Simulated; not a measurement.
YN (NiAs type) (r2SCAN geometry), in the program:

```xyz
4
Lattice="3.4023 0.0000 0.0000 -1.7012 2.9465 0.0000 0.0000 0.0000 5.9716" Properties=species:S:1:pos:R:3 pbc="T T T"
Y     0.0000    0.0000    0.0000
Y     0.0000    0.0000    2.9858
N     0.0000    1.9643    1.4929
N     1.7012    0.9822    4.4787
```

G0W0@r2SCAN with 225 empty bands, a screening cutoff of 140 eV and a 6×6×2 mesh (PAW, contour deformation) gives 0.998 eV over the mesh points, from an r2SCAN gap of 0.647 eV; it sums over 241 bands with 245 plane waves in the screening and a wave cutoff of 500 eV. No extrapolation in bands, cutoff or mesh was made for G0W0. No spin polarisation. The prototype was imposed, so other structures may be more stable.

**Question.** Estimate the gap with mesh 6×6×4, empty bands 97, screening cutoff 80 eV.

**Answer.** 0.865 eV (-0.133 eV), from a Kohn-Sham gap of 0.656 eV.

**Question.** Another run gave a Kohn-Sham gap of 0.647 eV and a G0W0 gap of 0.832 eV, summing over 113 bands with 99 plane waves in the screening and a wave cutoff of 500 eV. What was changed?

**Answer.** Empty bands 97, screening cutoff 80 eV. The counts of bands and plane waves show it.

Timing: 3 timed runs behind this (inputs of 4 atoms) took 61 s to 3.7 min of wall time each, on 2 threads of Intel Xeon at 2.5 GHz (Skylake/Cascade Lake). Launch command: `dft run input.yaml --threads 2 --pin off --max-ram 3686MiB --backend cpu --events-out ev --progress --plain --runs-dir out`. The hosts were shared, and the program was a development build.
